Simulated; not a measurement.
# Energy, volume and coordination in CaS

Level of theory: DFT PBE, scalar-relativistic, plane waves, PAW. Settings: cutoff 420 eV, Γ-centred meshes spaced at most about 0.3 Å⁻¹ (2π included), Gaussian smearing. No spin polarisation.

All energies are static (0 K, no zero-point motion). Rows are sorted by volume; energies count from the lowest form computed. Coordination counts S atoms around Ca (those within 1.25 times the shortest such distance or 1.15 times the sum of covalent radii; a slash parts the counts of unlike sites). The table shows 7 of 8 forms computed.

```
row                                 form    source  atoms  coordination  V (Å³/atom)  gap on mesh (eV)  ΔE (meV/atom)
  1         caesium chloride type, Pm-3m  invented      2          Ca 8         21.2              1.35            374
  2                rock salt type, Fm-3m       COD      2          Ca 6         23.3              2.38              0
  3  anti-nickel arsenide type, P6_3/mmc  invented      4          Ca 6         23.5              1.95            141
  4       nickel arsenide type, P6_3/mmc  invented      4          Ca 6         23.6              2.57             90
  5         tungsten carbide type, P-6m2  invented      2          Ca 6         23.7              2.56            198
  6                                   Pm  invented      6        Ca 5/6         25.5              2.55              ?
  7                               P4/mmm  invented      2          Ca 4         49.3              2.28            451
```

The cell of row 6:

```cif
data_structure
_symmetry_space_group_name_H-M 'Pm'
_symmetry_Int_Tables_number 6
_cell_length_a 5.7249
_cell_length_b 4.0362
_cell_length_c 7.1953
_cell_angle_alpha 90.000
_cell_angle_beta 112.968
_cell_angle_gamma 90.000
_cell_volume 153.08
loop_
_atom_site_label
_atom_site_type_symbol
_atom_site_symmetry_multiplicity
_atom_site_Wyckoff_symbol
_atom_site_fract_x
_atom_site_fract_y
_atom_site_fract_z
_atom_site_occupancy
Ca1 Ca 1 b 0.81817 0.50000 0.45942 1
Ca2 Ca 1 b 0.59037 0.50000 0.84511 1
Ca3 Ca 1 a 0.22590 0.00000 0.13045 1
S1 S 1 b 0.11145 0.50000 0.86432 1
S2 S 1 a 0.75119 0.00000 0.15784 1
S3 S 1 a 0.50292 0.00000 0.54287 1
```

**Question.** Estimate the missing energy, and say where the row ranks.

**Answer.** 200 meV/atom, which puts it level, within the accuracy, with row 5 and below row 1. Counting S atoms around Ca, row 6 has Ca 5/6 and the lowest form (row 2) has Ca 6.

The lowest form is a structure that the Crystallography Open Database (COD) lists.

Weakly bound directions are ill-defined at this level, which has no dispersion term (P4/mmm), and this can change margins and order among such cells. Kohn–Sham gaps at this level usually fall short of measured ones. Cells relaxed within their symmetry can be saddle points. Some candidate types were left out of the draw beforehand, so a known form may be missing.
